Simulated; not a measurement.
# Trial structures of K₃LiCl₄

K₃LiCl₄ was placed in 4 structures, borrowed from other compounds or built from prototypes, and relaxed with PBEsol and then r2SCAN+rVV10 in a plane-wave code, symmetry kept. Energies are static, from a final single point; gaps are the least over its mesh and special points. All cells are spin-unpolarised, without nuclear motion, and some may be hypothetical.

```
                 start  ends in  volume (Å³/atom)  energy, r2SCAN+rVV10 (meV/atom)  gap, r2SCAN+rVV10 (eV)  shaken (PBEsol)
Mg3NiO4 type (No. 221)    Pm-3m             27.92                               44                    5.47     falls 58 meV
Na3PSe4 type (No. 217)    I-43m             25.34                                0                    6.02      falls 7 meV
Li3TaO4 type (No. 139)   I4/mmm             27.48                               11                    5.73     falls 19 meV
Li3SbS4 type (No. 121)    I-42m             28.36                               50                    5.33     falls 48 meV
```
Energies count from the lowest cell; the last column tells what a randomly displaced small cell does when relaxed without symmetry, which tests only the distortions that fit it.

Of the symmetric cells the lowest is the one started from Na3PSe4 type (No. 217), which ends in I-43m (No. 217), 11 meV an atom below the next (Li3TaO4 type (No. 139)). With PBEsol alone and the shaken cells counted, the lowest of the cells computed is the shaken one from Mg3NiO4 type (No. 221) (R3m), about 24 meV an atom below the lowest symmetric cell, that from Li3TaO4 type (No. 139). Other structures, not tried here, could lie lower.

The cells shaken are PBEsol's, whose volumes can differ from those tabled by ten per cent. The falls are PBEsol's, in meV an atom on the shaken cell's own mesh; a cell that falls isn't a minimum, and its place in the table may change once it distorts.

The cells in order of energy (the first three):
- Na3PSe4 type (No. 217): I-43m, 25.34 Å³ an atom. Around K lie 8 Cl at 3.04–3.54 Å; around Li lie 4 Cl at 2.43 Å; around Cl lie 1 Li at 2.43 Å and 6 K at 3.04–3.54 Å.
- Li3TaO4 type (No. 139): I4/mmm, 27.48 Å³ an atom. K has 6 Cl at 3.04–3.46 Å; K has 6 Cl at 2.98–3.07 Å; Li has 6 Cl at 2.50–3.04 Å; Cl has 4 K at 2.98–3.04 Å and 2 Li at 3.04 Å; Cl has 1 Li at 2.50 Å and 5 K at 3.07–3.46 Å.
- Mg3NiO4 type (No. 221): Pm-3m, 27.92 Å³ an atom. Around K lie 6 Cl at 3.03 Å; around Li lie 6 Cl at 3.03 Å; around Cl lie 6 K at 3.03 Å; around Cl lie 4 K at 3.03 Å and 2 Li at 3.03 Å.

The lowest symmetric cell:
```
CELL_PARAMETERS angstrom
-3.70075 3.70075 3.70075
3.70075 -3.70075 3.70075
3.70075 3.70075 -3.70075
ATOMIC_POSITIONS crystal
K 0.00000 0.50000 0.50000
K 0.50000 0.00000 0.50000
K 0.50000 0.50000 0.00000
Li 0.00000 0.00000 0.00000
Cl 0.37895 0.00000 0.00000
Cl 0.00000 0.37895 0.00000
Cl 0.00000 0.00000 0.37895
Cl 0.62105 0.62105 0.62105
```

Wall time of the runs with 8 atoms in the input: r2SCAN+rVV10 single point (4 runs), 11 to 22 s each; r2SCAN+rVV10 relaxation (4 runs), 17 to 79 s each; PBEsol relaxation (8 runs), 8.2 s to 2.5 min each. They ran on 4 threads of Arm Neoverse N1 or Arm Neoverse V1. Launch command: `dft run input.yaml --threads 4 --pin off --max-ram 4608MiB --backend cpu --events-out ev --progress --plain --runs-dir out`. This isn't a like-for-like benchmark. The hosts were shared with other jobs. The program was a development build.
